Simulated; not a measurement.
A single layer of MgO after relaxation (a trial structure of the honeycomb type):

```xyz
2
Lattice="3.2942 0.0000 0.0000 -1.6471 2.8529 0.0000 0.0000 0.0000 28.0000" Properties=species:S:1:pos:R:3 pbc="T T F"
Mg    0.0000    1.9019   14.0000
O     1.6471    0.9510   14.0000
```

Method: DFT PBE+D3(BJ), scalar-relativistic, plane waves, PAW. Cutoff 420 eV; k points 9×9×1 on the computed 2-atom cell (Γ-centred); Gaussian smearing, width 0.02 eV; no spin polarisation. No periodic images along c.

| Quantity | Value |
| --- | --- |
| Band gap on the sampled k points | 3.39 eV |
| Least direct gap | 3.71 eV |
| Ionisation potential from the Kohn-Sham band edge | 5.54 eV |
| Electron affinity from the Kohn-Sham band edge | 2.15 eV |
| Bader charges (e) | Mg1 1.70, O2 -1.70 |

Time and hardware: the PBE+D3(BJ) single point behind this (2 atoms in its input) took 41 s of wall time on one thread (processor not recorded). The program was a development build.
